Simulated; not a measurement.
# Ge started on an Al site and Ge started on an Al site, 7.98 Å apart on the ideal sites in wurtzite AlN, 96 atoms, charge 0

All numbers come from an electronic-structure code (PAW, plane waves, no spin–orbit coupling) at the single k point (¼, ¼, ¼) without its symmetry partners. The atoms were relaxed with PBEsol in a fixed cell; other functionals are single points on those atoms unless said otherwise. The valence top and gap of the host come from its small cell on a dense mesh, with the band extrema sought between the mesh points, lined up by the mean potential, PBEsol gap 4.09 eV, HSE06 gap 5.54 eV, r²SCAN gap 4.82 eV.

Cell: a = 9.341 Å, b = 10.787 Å, c = 9.967 Å, α = 90.00°, β = 90.00°, γ = 90.00°.

Nearest atoms after relaxation, from the placed atom (for vacancies from the middle of the vacant sites): N at 2.02 Å, N at 2.02 Å, N at 2.03 Å, N at 2.71 Å, Al at 3.09 Å, Al at 3.09 Å, Al at 3.09 Å, Al at 3.10 Å.

Chemical potentials μ are those of reference phases of the elements at zero temperature by the same functional (the usual solids, diamond for C, grey Sn, and the molecules H2, N2, O2, F2, Cl2, Br2 and S8).

| functional | E(defect) − E(host) − Σ nμ + q·E_VBM (eV) | monopole (eV) | alignment (eV) | formation energy at E_F = VBM (eV) | moment (μB) | wall time, shared host |
| --- | --- | --- | --- | --- | --- | --- |
| PBEsol | 8.46 | 0.00 | 0.00 | 8.46 | 0 (no spin) | 100 s on NVIDIA H100 (relaxation) |
| HSE06 | 9.36 | 0.00 | 0.00 | 9.36 | 0 (no spin) | 73 s on NVIDIA H100 |
| r²SCAN | 9.60 | 0.00 | 0.00 | 9.60 | 0 (no spin) | 20 s on NVIDIA H100 |

HSE06 one-electron levels near the gap (the ten most localised at most), from the host's valence top:

```
level (eV)  spin  filling  atoms sharing it  element of the atom with most weight
     -0.26  both     2.00              33.4                                spread
     -0.20  both     2.00              35.8                                spread
     -0.04  both     2.00              13.9                                     N
      0.02  both     2.00              13.7                                     N
      0.07  both     2.00              11.1                                     N
      0.28  both     2.00              12.9                                     N
      3.07  both     2.00               6.1                                    Ge
```

r²SCAN one-electron levels near the gap (the ten most localised at most), from the host's valence top:

```csv
level (eV),spin,filling,atoms sharing it,element of the atom with most weight
-0.24,both,2.00,33.4,spread
-0.18,both,2.00,34.7,spread
-0.01,both,2.00,12.4,N
0.05,both,2.00,12.1,N
0.10,both,2.00,10.4,N
0.31,both,2.00,13.1,N
2.89,both,2.00,6.2,Ge
```

All elements are taken at their own reference at once; growth conditions shift these energies, within the limits that competing phases set.

One k point and a cell of this size can leave errors of several tenths of an eV in such numbers.
